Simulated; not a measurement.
An input:

```yaml
crystal:
  lattice:
    - [-1.8879010717, 1.8877487679, 1.3036405554]
    - [1.8877487679, -1.8879010717, 1.3036405554]
    - [3.1105723228, 3.1105723228, -1.3039195001]
  atoms:
    - { symbol: Mo, position: [0.9999662344, 3.37656e-05, 0.0] }
    - { symbol: Mo, position: [0.7500337656, 0.2499662344, 0.5] }
hamiltonian:
  xc: lda
  pseudopotentials:
    kind: paw_fr
    paw:
      Mo: "pseudopotentials/Mo.paw"
basis:
  ecutwfc: 420
  fft_grid_basis: typed
kpoints:
  mp_grid: { grid: [14, 14, 7], shift: [0, 0, 0] }
magnetization:
  noncollinear: true
  spin_orbit: true
scf:
  occupations: { method: fermi_dirac, width: 0.1 }
```

Terminal output

```
Warning: the record states the generating functional pbe (its physics header spells it `PBE`), which answers neither for hamiltonian.xc's functional nor for the lda family's — results may be inconsistent (PPs are generated against a specific XC)
Engine: dft, aarch64-unknown-linux-gnu
Pseudopotentials: kind: paw_fr
Pseudopotential: Mo, paw_fr, valence charge 14, recommended cutoff 420 eV (normal) 
Functional definition: SPW92
  exchange = slater_x
  correlation = pw_c
non-collinear run that drives no moment, with spin-orbit: no starting moment large enough to seed its density (crystal.atoms[].spin), no starting occupations that ask for one, no magnetisation constraint and no magnetic field, so the semilocal B_xc is pinned to zero
Crystal: 2 atoms, lattice volume = 30.620 Å³
Basis set: ecut = 420 eV, 591 PW (Γ)
Bands: 36, of which v1, the nominal top of the filled ones, is band 28 counted from 1 (27 counted from 0)
Symmetry: 4 space group operations + 4 with time reversal
Magnetic group: BNS 15.86 (UNI 93), of the structure as read, at distance tolerance 3.1e-5 Å
k-points: 372 of 1372
Projection manifold: j_resolved (fully-relativistic pseudo-atomic orbitals)
Non-local potential: Mo, projectors of the file, l = 0: 3, l = 1: 4, l = 2: 4, l = 3: 2
PAW form: soft (Blöchl's): semilocal exchange-correlation on the pseudo side does not see the compensation charge
PAW frozen core: Mo, regenerated for the run's functional, and the local potential with it (the file was generated under x = pbe(κ = 0.804, μ = 0.2195149727645171), c = pbe(β = 0.06672455060314922))
PAW one-centre angular grid: Mo, 590 points (default); XC on 64 Gauss nodes
Initial density: superposition of atomic densities (chi_scale 0.1, normalization cell)
Initial wavefunctions: pseudopotential atomic-orbital guess
Functional: x = slater, c = lda
SCF iter   1: F=—  HF=-9688.785559 eV  |F-HF|=—  |Δ(HF+E_count)|=         —  Δρ=1.04e-1  dr2=3.17e0  dr2_m=0.00e0 (ungated)  ethr=3.10e-3  |M|=0.00e0 ∫|m|=0.00e0 μB  |m|>n=0.0e0 m-floor=0.0e0 τ_xc=0.0e0  β_m=0.30  ⟨swp⟩=6.0  Hψ=30810  notcnv=0
SCF iter   2: F=—  HF=-9688.146392 eV  |F-HF|=—  |Δ(HF+E_count)|=   6.39e-1  Δρ=7.50e-2  dr2=1.59e0  dr2_m=0.00e0 (ungated)  ethr=3.10e-3  |M|=0.00e0 ∫|m|=0.00e0 μB  |m|>n=0.0e0 m-floor=0.0e0 τ_xc=0.0e0  β_m=0.65  ⟨swp⟩=2.7  Hψ=12012  notcnv=0  defer=104
SCF iter   3: F=—  HF=-9687.534449 eV  |F-HF|=—  |Δ(HF+E_count)|=   6.12e-1  Δρ=4.83e-3  dr2=2.58e-3  dr2_m=0.00e0 (ungated)  ethr=3.10e-3  |M|=0.00e0 ∫|m|=0.00e0 μB  |m|>n=0.0e0 m-floor=0.0e0 τ_xc=0.0e0  β_m=0.78  ⟨swp⟩=2.1  Hψ=12575  notcnv=0  defer=104
SCF iter   4: F=—  HF=-9687.535971 eV  |F-HF|=—  |Δ(HF+E_count)|=   1.52e-3  Δρ=4.39e-4  dr2=4.57e-5  dr2_m=0.00e0 (ungated)  ethr=9.22e-6  |M|=0.00e0 ∫|m|=0.00e0 μB  |m|>n=0.0e0 m-floor=0.0e0 τ_xc=0.0e0  β_m=0.85  ⟨swp⟩=2.6  Hψ=13809  notcnv=0  defer=36
SCF iter   5: F=—  HF=-9687.535982 eV  |F-HF|=—  |Δ(HF+E_count)|=   1.12e-5  Δρ=9.10e-5  dr2=1.77e-6  dr2_m=0.00e0 (ungated)  ethr=1.63e-7  |M|=0.00e0 ∫|m|=0.00e0 μB  |m|>n=0.0e0 m-floor=0.0e0 τ_xc=0.0e0  β_m=0.85  ⟨swp⟩=2.0  Hψ=11964  notcnv=0  defer=36
SCF iter   6: F=-9687.535982 eV  HF=-9687.535982 eV  |F-HF|=4.10e-8  |Δ(HF+E_count)|=   1.52e-7  Δρ=1.70e-5  dr2=6.36e-8  dr2_m=0.00e0 (ungated)  ethr=3.57e-10  |M|=0.00e0 ∫|m|=0.00e0 μB  |m|>n=0.0e0 m-floor=0.0e0 τ_xc=0.0e0  ⟨swp⟩=3.0  Hψ=17930  notcnv=0
SCF 1 converged in 6 iterations: F = -9687.535982 eV  dr2 = 6.36e-8
SCF converged after 6 iterations
Magnetization: |M| = 0.0000 μB,  M = (+0.0000, +0.0000, +0.0000) μB
Absolute magnetization: 0.0000 μB (∫|m|)
  site 0: m = (+0.0000, +0.0000, +0.0000) μB, |m| = 0.0000 μB  (R = 1.08 Å)
  site 1: m = (+0.0000, +0.0000, +0.0000) μB, |m| = 0.0000 μB  (R = 1.08 Å)
Free energy (F): -9687.535982 eV
Harris-Foulkes:  -9687.535982 eV  (|F-HF|=4.10e-8)
Internal energy: -9687.487667 eV  (E = F + TS)
E sigma→0 (E₀):  -9687.511824 eV
Entropy (-TS):   -0.048315 eV (-24.158 meV/atom)
Fermi energy:    21.140035 eV
--- Per-component energies (eV) ---
  E_band       = -101.700411
  E_kinetic    = 886.061458
  E_local      = -1565.816725  (includes V_loc(G=0)·N_el)
  E_nonlocal   = 296.110716
  E_hartree    = 518.009959
  E_xc         = -365.755184
  E_vxc        = -458.528868  (∫ρ·V_xc dr)
  E_paw        = -6181.218917  (= ΣΔE_a)
  E_vpaw       = -295.539427  (= ΣTr[D̂ρ^β])
  E_aug_tail   = 0.000065  (compensation charges beyond the density's cutoff)
  E_ewald      = -3275.828549
  E_core_change = 0.949508  (= ΣΔE_core)
  E_smearing   = -0.048315  (= −TS)
  E_closure    = 0.000000  (closes the sum)
  Σ components = -9687.535982   (vs F -9687.535982, Δ=0.00e0)
```

Cost: the run behind this (2 atoms in its input) took 21 s (wall time) on 2 threads (processor not recorded). The program was a development build.
